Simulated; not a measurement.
Theory: DFT PBE, scalar-relativistic, plane waves, PAW. All cells share a 420 eV cutoff and Γ-centred k meshes spaced about 0.3 Å⁻¹ or finer (0.25 for metals, 2π included). No spin polarisation.

These relaxed cells of Si2Ge both derive from the diamond lattice, more or less distorted, and differ in how Si and Ge are arranged on its sites.

Cell 1.

```
Si Ge
1.0
     3.92812    0.00000    0.00000
    -1.96406    3.40185    0.00000
     0.00000    0.00000    9.61937
Si Ge
4 2
Direct
  0.00000 0.00000 0.87747
  0.00000 0.00000 0.12253
  0.33333 0.66667 0.53947
  0.66667 0.33333 0.46053
  0.33333 0.66667 0.79194
  0.66667 0.33333 0.20806
```

Cell 2.

```
Si Ge
1.0
    -1.96355    5.89356    2.77949
     1.96355   -5.89356    2.77949
     1.96355    5.89356   -2.77949
Si Ge
4 2
Direct
  0.20887 0.12889 0.07998
  0.79113 0.87111 0.92002
  0.54890 0.12889 0.42002
  0.45110 0.87111 0.57998
  0.13330 0.88330 0.25000
  0.86670 0.11670 0.75000
```

Question: Which ordering is lower in energy, and by how much?

Answer: Cell 2 (Imma) is lower; cell 1 (P-3m1) lies 5 meV/atom higher. Cell 2, 21.4 Å³/atom, gap 0.49 eV on its mesh: Si is surrounded by 3 Si at 2.37–2.38 Å and 1 Ge at 2.42 Å; around Ge lie 2 Si at 2.42 Å and 2 Ge at 2.46 Å. Cell 1, 21.4 Å³/atom, gap 0.59 eV on its mesh: Si on its first site has 1 Si at 2.36 Å and 3 Ge at 2.41 Å; Si on its second site has 3 Si at 2.39 Å and 1 Ge at 2.43 Å; Ge is surrounded by 4 Si at 2.41–2.43 Å.

Kohn–Sham gaps at this level usually fall short of measured ones. Cells relaxed within their symmetry can be saddle points. Other orderings may lie lower.

Timing: of two of the runs behind this (PBE cell relaxation; inputs of 6 atoms), the shorter needed 15 s of wall time and the longer 1.9 min, on one thread of Intel Xeon 6975P-C (Granite Rapids). Launch command: `dft run input.yaml --threads 1 --pin off --max-ram 2560MiB --backend cpu --events-out ev --progress --plain --runs-dir out`. The hosts were shared with other jobs. The program was a development build.
